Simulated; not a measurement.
Steps from a short run of molecular dynamics on a 2×2×1 supercell (16 atoms) of Al₂SbP (ordering on wurtzite), relaxed with r2SCAN; forces from r2SCAN in a plane-wave code, 3×3×2 mesh, Fermi-Dirac smearing of 0.026 eV, a Nosé-Hoover thermostat at fixed volume, set at 300 K. Spin polarisation is off, nuclei are classical, and the run is far too short for thermal averages. The structure comes from a prototype and may be hypothetical.

Cell vectors in Å:
```
 8.2081  0.0000  0.0000
-4.1041  7.1084  0.0000
 0.0000  0.0000  6.7836
```

**Question.** At 6 fs the positions in Å are
```
P    2.038   1.209  -0.027
Sb   0.005   2.372   3.361
Al   2.052   1.193   4.423
Al   0.006   2.379   0.722
P   -0.010   4.719   0.015
Sb  -2.070   5.914   3.359
Al  -0.014   4.731   4.415
Al  -2.041   5.875   0.692
P    6.135   1.193  -0.015
Sb   4.108   2.362   3.370
Al   6.156   1.185   4.414
Al   4.115   2.359   0.716
P    4.112   4.766  -0.012
Sb   2.061   5.936   3.364
Al   4.114   4.740   4.412
Al   2.068   5.936   0.695
```
What are the forces, and how far does the free energy (smearing included) lie above that of step 0, with the atoms on their sites?

**Answer.** 4.1 meV an atom; forces in eV/Å:
```
P    0.152  -0.277   0.619
Sb  -0.030  -0.060   0.073
Al  -0.018  -0.133  -0.386
Al  -0.111  -0.154  -0.224
P    0.230   0.124  -0.003
Sb   0.209   0.202  -0.047
Al   0.119   0.148  -0.107
Al  -0.084   0.465  -0.003
P    0.228  -0.027   0.357
Sb  -0.043   0.061  -0.054
Al   0.067   0.055  -0.181
Al  -0.208   0.168  -0.185
P   -0.056  -0.311   0.284
Sb  -0.139  -0.189  -0.003
Al  -0.172  -0.073  -0.144
Al  -0.144   0.001   0.003
```

**Question.** At 12 fs the positions in Å are
```
P    2.026   1.230  -0.057
Sb   0.011   2.375   3.360
Al   2.053   1.199   4.431
Al   0.012   2.387   0.745
P   -0.017   4.701   0.020
Sb  -2.086   5.904   3.357
Al  -0.027   4.724   4.418
Al  -2.030   5.832   0.688
P    6.116   1.202  -0.037
Sb   4.111   2.355   3.377
Al   6.157   1.186   4.415
Al   4.123   2.351   0.732
P    4.119   4.790  -0.031
Sb   2.070   5.948   3.367
Al   4.121   4.741   4.412
Al   2.082   5.948   0.694
```
What are the forces, and how far does the free energy (smearing included) lie above that of step 0, with the atoms on their sites?

**Answer.** 13.7 meV an atom; forces in eV/Å:
```
P    0.272  -0.435   1.127
Sb  -0.057  -0.100   0.158
Al  -0.032  -0.246  -0.690
Al  -0.181  -0.286  -0.451
P    0.423   0.232  -0.052
Sb   0.415   0.371  -0.093
Al   0.212   0.270  -0.159
Al  -0.161   0.795   0.015
P    0.406  -0.064   0.639
Sb  -0.083   0.119  -0.101
Al   0.129   0.102  -0.297
Al  -0.384   0.283  -0.355
P   -0.118  -0.539   0.494
Sb  -0.260  -0.358  -0.008
Al  -0.330  -0.146  -0.223
Al  -0.251   0.003  -0.006
```

**Question.** At 18 fs the positions in Å are
```
P    2.017   1.247  -0.075
Sb   0.016   2.377   3.359
Al   2.052   1.203   4.429
Al   0.014   2.391   0.762
P   -0.019   4.685   0.024
Sb  -2.102   5.896   3.354
Al  -0.037   4.721   4.420
Al  -2.022   5.799   0.683
P    6.102   1.209  -0.051
Sb   4.114   2.348   3.385
Al   6.159   1.188   4.412
Al   4.126   2.346   0.744
P    4.125   4.808  -0.044
Sb   2.077   5.959   3.369
Al   4.124   4.739   4.410
Al   2.093   5.960   0.693
```
What are the forces, and how far does the free energy (smearing included) lie above that of step 0, with the atoms on their sites?

**Answer.** 23.3 meV an atom; forces in eV/Å:
```
P    0.352  -0.525   1.389
Sb  -0.083  -0.103   0.213
Al  -0.040  -0.333  -0.794
Al  -0.216  -0.378  -0.623
P    0.547   0.329  -0.108
Sb   0.595   0.487  -0.145
Al   0.277   0.353  -0.176
Al  -0.209   1.002   0.047
P    0.521  -0.095   0.806
Sb  -0.117   0.169  -0.170
Al   0.180   0.134  -0.316
Al  -0.497   0.350  -0.467
P   -0.179  -0.682   0.617
Sb  -0.367  -0.495  -0.037
Al  -0.448  -0.206  -0.226
Al  -0.315  -0.007  -0.007
```

**Question.** At 24 fs the positions in Å are
```
P    2.012   1.257  -0.077
Sb   0.021   2.379   3.360
Al   2.052   1.202   4.418
Al   0.014   2.390   0.771
P   -0.016   4.673   0.027
Sb  -2.116   5.889   3.351
Al  -0.043   4.723   4.418
Al  -2.017   5.778   0.679
P    6.093   1.216  -0.056
Sb   4.117   2.341   3.392
Al   6.164   1.192   4.406
Al   4.122   2.346   0.750
P    4.129   4.818  -0.051
Sb   2.084   5.969   3.371
Al   4.121   4.735   4.404
Al   2.100   5.972   0.691
```
What are the forces, and how far does the free energy (smearing included) lie above that of step 0, with the atoms on their sites?

**Answer.** 28.3 meV an atom; forces in eV/Å:
```
P    0.396  -0.594   1.317
Sb  -0.106  -0.058   0.220
Al  -0.043  -0.386  -0.624
Al  -0.231  -0.416  -0.710
P    0.580   0.416  -0.156
Sb   0.727   0.536  -0.185
Al   0.317   0.390  -0.164
Al  -0.211   1.102   0.067
P    0.569  -0.108   0.821
Sb  -0.141   0.207  -0.265
Al   0.211   0.147  -0.215
Al  -0.532   0.379  -0.507
P   -0.229  -0.748   0.636
Sb  -0.463  -0.592  -0.086
Al  -0.503  -0.237  -0.147
Al  -0.342  -0.039   0.000
```

**Question.** At 30 fs the positions in Å are
```
P    2.012   1.261  -0.065
Sb   0.026   2.381   3.360
Al   2.051   1.196   4.399
Al   0.011   2.384   0.772
P   -0.006   4.666   0.028
Sb  -2.128   5.884   3.347
Al  -0.045   4.730   4.415
Al  -2.014   5.772   0.676
P    6.091   1.222  -0.053
Sb   4.120   2.335   3.398
Al   6.172   1.198   4.396
Al   4.112   2.351   0.750
P    4.131   4.821  -0.050
Sb   2.090   5.976   3.374
Al   4.112   4.728   4.396
Al   2.103   5.983   0.690
```
What are the forces, and how far does the free energy (smearing included) lie above that of step 0, with the atoms on their sites?

**Answer.** 27.5 meV an atom; forces in eV/Å:
```
P    0.400  -0.662   0.969
Sb  -0.120   0.032   0.171
Al  -0.038  -0.399  -0.249
Al  -0.229  -0.392  -0.695
P    0.518   0.487  -0.182
Sb   0.793   0.510  -0.196
Al   0.332   0.379  -0.134
Al  -0.165   1.108   0.060
P    0.550  -0.097   0.695
Sb  -0.158   0.225  -0.378
Al   0.215   0.139  -0.017
Al  -0.479   0.378  -0.471
P   -0.259  -0.744   0.564
Sb  -0.548  -0.639  -0.147
Al  -0.478  -0.228  -0.005
Al  -0.335  -0.096   0.014
```

**Question.** At 42 fs the positions in Å are
```
P    2.023   1.246  -0.013
Sb   0.034   2.385   3.363
Al   2.047   1.169   4.356
Al  -0.003   2.357   0.746
P    0.031   4.668   0.024
Sb  -2.146   5.877   3.337
Al  -0.037   4.757   4.404
Al  -2.013   5.801   0.672
P    6.104   1.230  -0.024
Sb   4.123   2.325   3.407
Al   6.195   1.215   4.379
Al   4.075   2.375   0.733
P    4.125   4.800  -0.032
Sb   2.096   5.987   3.376
Al   4.077   4.705   4.383
Al   2.096   6.002   0.688
```
What are the forces, and how far does the free energy (smearing included) lie above that of step 0, with the atoms on their sites?

**Answer.** 17.1 meV an atom; forces in eV/Å:
```
P    0.241  -0.745   0.028
Sb  -0.078   0.286  -0.044
Al   0.008  -0.280   0.531
Al  -0.127  -0.155  -0.400
P    0.172   0.520  -0.164
Sb   0.718   0.253  -0.115
Al   0.276   0.234  -0.054
Al  -0.006   0.849  -0.013
P    0.309  -0.031   0.219
Sb  -0.184   0.166  -0.582
Al   0.124   0.053   0.431
Al  -0.132   0.273  -0.200
P   -0.232  -0.507   0.265
Sb  -0.657  -0.558  -0.269
Al  -0.201  -0.103   0.310
Al  -0.232  -0.254   0.056
```

Timing: the r2SCAN dynamics run behind this (16 atoms in its input) took 4.9 min on 4 threads of Arm Neoverse V1, with a peak memory of 1.7 GiB. Launch command: `dft run input.yaml --threads 4 --pin off --max-ram 3686MiB --backend cpu --events-out ev --progress --plain --runs-dir out`. The host was shared, so the time is rough. The program was a development build.
